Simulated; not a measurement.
A generator proposed this cell of MgO.

```cif
data_structure
_symmetry_space_group_name_H-M 'P 1'
_symmetry_Int_Tables_number 1
_cell_length_a 3.0745
_cell_length_b 3.0745
_cell_length_c 6.9110
_cell_angle_alpha 90.000
_cell_angle_beta 90.000
_cell_angle_gamma 120.000
_cell_volume 56.57
loop_
_atom_site_label
_atom_site_type_symbol
_atom_site_fract_x
_atom_site_fract_y
_atom_site_fract_z
_atom_site_occupancy
Mg1 Mg 0.00000 0.50000 0.33333 1
Mg2 Mg 0.50000 0.00000 0.00000 1
Mg3 Mg 0.50000 0.50000 0.66667 1
O1 O 0.50000 0.50000 0.16667 1
O2 O 0.00000 0.50000 0.83333 1
O3 O 0.50000 0.00000 0.50000 1
```

The calculation used DFT PBE, scalar-relativistic, plane waves, PAW. Cutoff 420 eV; k points 6×6×4 on the computed 6-atom cell (Γ-centred); Gaussian smearing, width 0.10 eV; no spin polarisation.

Formation energies are uncorrected and refer to the elements' standard structures at the same level (O₂ as a molecule).

Question: How far from equilibrium is it?

Answer: The pressure is 27.8 GPa (the mean over three directions, positive in compression), the largest force is 0.00 eV/Å (symmetry fixes the atoms), and the energy is −2.30 eV/atom against the elements. The shortest distance is 1.92 Å.

Question: How much does it gain on relaxing, and where does it end?

Answer: Relaxing gains about 0.17 eV/atom in 12 ionic steps and ends at −2.470 eV/atom on the finer mesh. The symmetry stays P6_422 (No. 181). The volume per atom grows by 15.2 %, from 9.4 to 10.9 Å³. The shortest distance goes from 1.92 Å (Mg–O) to 2.02 Å (Mg–O). The ratio c/a of the conventional cell changes by a factor of 1.11. Conventional cell: a = 3.116 Å, c = 7.749 Å. Mg is surrounded by 4 O at 2.02 Å; around O lie 4 Mg at 2.02 Å.

The last run used a 12×12×4 mesh (in the run's order of axes) for its 6-atom cell and Gaussian smearing of 0.02 eV. The relaxation can't lower the symmetry of the start. A structure relaxed within its symmetry needn't be a true minimum.

Wall time of the runs with 6 atoms in the input, where recorded: PBE single point, 2.5 s; PBE cell relaxation (2 runs), 25 to 34 s each. They ran on one thread of Arm Neoverse V2. Launch command: `dft run input.yaml --threads 1 --pin off --max-ram 2560MiB --backend cpu --events-out ev --progress --plain --runs-dir out`. This isn't a like-for-like benchmark. The hosts were shared, and the program was a development build.
